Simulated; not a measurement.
**ThAs: settings compared**

input.yaml:

```yaml
crystal:
  lattice:
    - [0.0, 2.988145, 2.988145]
    - [2.988145, 0.0, 2.988145]
    - [2.988145, 2.988145, 0.0]
  atoms:
    - { symbol: Th, position: [0.5, 0.5, 0.5] }
    - { symbol: As, position: [0.0, 0.0, 0.0] }
  symmetry: { tolerance: 0.0003 }
kpoints:
  mp_grid: { grid: [5, 5, 5], shift: [0, 0, 0] }
magnetization:
  spin_polarized: false
scf:
  occupations: { method: fermi_dirac }
hamiltonian:
  pseudopotentials: { kind: paw }
  xc: pbe
basis:
  ecutwfc: 420
output:
  forces: true
  stress: true
  eigenvalues: true
  write_density: true
  write_potential: true
  elf: true
  volumetric_format: npy
```

Launch command:

```bash
dft run input.yaml --threads 1 --pin off --max-ram 2560MiB --backend cpu --events-out ev --progress --plain --runs-dir out
```

Origin of the cell: a known structure type with other elements, at an estimated volume, so it need not be a known compound.

The smearing width isn't typed, so it takes its default of 0.1 eV.

Output of this run (shortened):

```
SCF iter   1: F=—  HF=-18092.633979 eV  Δρ=1.23e-3  dr2=3.70e-4
SCF iter   2: F=—  HF=-18092.634408 eV  Δρ=6.99e-4  dr2=1.29e-4
SCF iter   3: F=—  HF=-18092.634541 eV  Δρ=1.60e-4  dr2=1.10e-5
SCF iter   4: F=—  HF=-18092.634523 eV  Δρ=8.55e-5  dr2=3.28e-6
SCF iter   5: F=—  HF=-18092.634524 eV  Δρ=2.45e-5  dr2=3.54e-7
SCF iter   6: F=-18092.634524 eV  HF=-18092.634524 eV  Δρ=6.09e-6  dr2=2.17e-8
SCF 1 converged in 6 iterations: F = -18092.634524 eV  dr2 = 2.17e-8
SCF converged after 6 iterations
Free energy (F): -18092.634524 eV
Harris-Foulkes:  -18092.634524 eV  (|F-HF|=4.78e-9)
Internal energy: -18092.592904 eV  (E = F + TS)
E sigma→0 (E₀):  -18092.613714 eV
Entropy (-TS):   -0.041620 eV (-20.810 meV/atom)
Fermi energy:    13.930374 eV
--- Per-component energies (eV) ---
  E_band       = -203.319273
  E_kinetic    = 329.845883
  E_local      = -2145.039414  (includes V_loc(G=0)·N_el)
  E_nonlocal   = -511.713762
  E_hartree    = 1098.264417
  E_xc         = -468.955194
  E_vxc        = -258.019940  (∫ρ·V_xc dr)
  E_paw        = -13884.193030  (= ΣΔE_a)
  E_vpaw       = 185.079860  (= ΣTr[D̂ρ^β])
  E_aug_tail   = 0.000008  (compensation charges beyond the density's cutoff)
  E_ewald      = -2510.801812
  E_smearing   = -0.041620  (= −TS)
  Σ components = -18092.634524   (vs F -18092.634524, Δ=0.00e0)
--- Forces (eV/Å), atoms counted from 1 ---
  atom   1  Th     0.000000    -0.000000     0.000000
  atom   2  As    -0.000000     0.000000     0.000000
  max |Σ_I F_I| component: 0.0 eV/Å
--- Stress (GPa, compression-positive) ---
        1.682706       0.000000       0.000000
       -0.000000       1.682706       0.000000
        0.000000       0.000000       1.682706
  P = ⅓ Tr σ = 1.6827 GPa (16.827 kbar)
```

The same input was run again with these changes:

1. `kpoints.mp_grid.grid` [5, 5, 5] → [6, 6, 6]
2. `scf.convergence.dr2_threshold` default → 1.0e-08; `hamiltonian.xc` pbe → lda; `crystal.symmetry` { tolerance: 0.0003 } → { detect: false }
3. `basis.ecutwfc` 420 → "600 eV"
4. `hamiltonian.pseudopotentials` { kind: paw } → { kind: nc, accuracy: standard }; `hamiltonian.hubbard` default → { sites: [{ species: Th, l: f, u_eff: 4.0 }], double_counting: amf }

| run | end | SCF iterations | P (GPa) | max force component (eV/Å) | moment (μB) | ΔE(σ→0) (meV/atom) |
| --- | --- | --- | --- | --- | --- | --- |
| base | converged | 6 | 1.68 | 0.000 | – | 0 |
| 1 | converged | 6 | 1.86 | 0.000 | – | 8.64 |
| 2 | converged | 7 | -3.52 | 0.000 | – | – |
| 3 | converged | 6 | 1.68 | 0.000 | – | -0.92 |
| 4 | converged | 8 | -5.18 | 0.000 | – | – |

Energies are compared only where functional, datasets, charge and starting cell are the same.

Caveats of the base run: no moments, though an odd count or open d shells may carry them; no spin-orbit coupling, though heavy elements are present; the k mesh is coarse if the cell is a metal.

Run 4: the cutoff lies below the datasets' advice.

Time of the base run: 1.3 s on 1 thread of Arm Neoverse V1 (shared host), peak memory 0.31 GiB, from the program's own first density.
